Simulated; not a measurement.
Crystal: PtRh.

```xyz
2
Lattice="0.0000 2.5833 2.5833 2.5833 0.0000 2.5833 2.5833 2.5833 0.0000" Properties=species:S:1:pos:R:3 pbc="T T T"
Rh    2.5833    2.5833    2.5833
Pt    0.0000    0.0000    0.0000
```

The cell was built by a generator and needn't be a form met in nature.

| Item | Value |
| --- | --- |
| Program | unnamed code |
| Task | relaxation of cell and atoms |
| Functional | HSEsol |
| Potentials or basis | built-in PAW |
| Cutoff | 420 eV (not typed: the program's choice for these potentials) |
| k mesh | 5 × 5 × 5 |
| Occupations | fermi-dirac, width 0.05 eV |
| Spin | no spin polarisation |

At the start: volume 17.24 Å³/atom.

Task: How do energy, volume and symmetry change on relaxing?

Result: It ends after 4 steps and the volume is 16.26 Å³/atom (-5.7 %); space group Fm-3m (No. 225, to 0.05 Å).

The path:
```tsv
step	energy change (eV)	largest force (eV/Å)	volume (Å³)
1	0.0000	0.0000	34.48
2	-0.0732	0.0000	32.73
3	-0.0744	0.0000	32.51
4	-0.0734	0.0000	32.51
```

Final structure:
```
CELL_PARAMETERS angstrom
0.00000 2.53318 2.53318
2.53318 0.00000 2.53318
2.53318 2.53318 0.00000
ATOMIC_POSITIONS crystal
Rh 0.50000 0.50000 0.50000
Pt 0.00000 0.00000 0.00000
```

Caveat: the k mesh is coarse (spacing up to 0.42 Å⁻¹), so the values aren't converged, least of all with exact exchange; the plane-wave basis is chosen anew once the cell has moved, so the energies of steps on either side of that aren't comparable; the PAW data sets come from PBE, with cores solved anew for the run's functional, which leaves a small shift of forces and pressure.

Timing: the HSEsol cell relaxation behind this (2 atoms in its input) took 45 s on one NVIDIA H100 GPU, with 2 threads of AMD EPYC 7R13 (Zen 3). The host was shared, so the time is rough. The program was a development build.
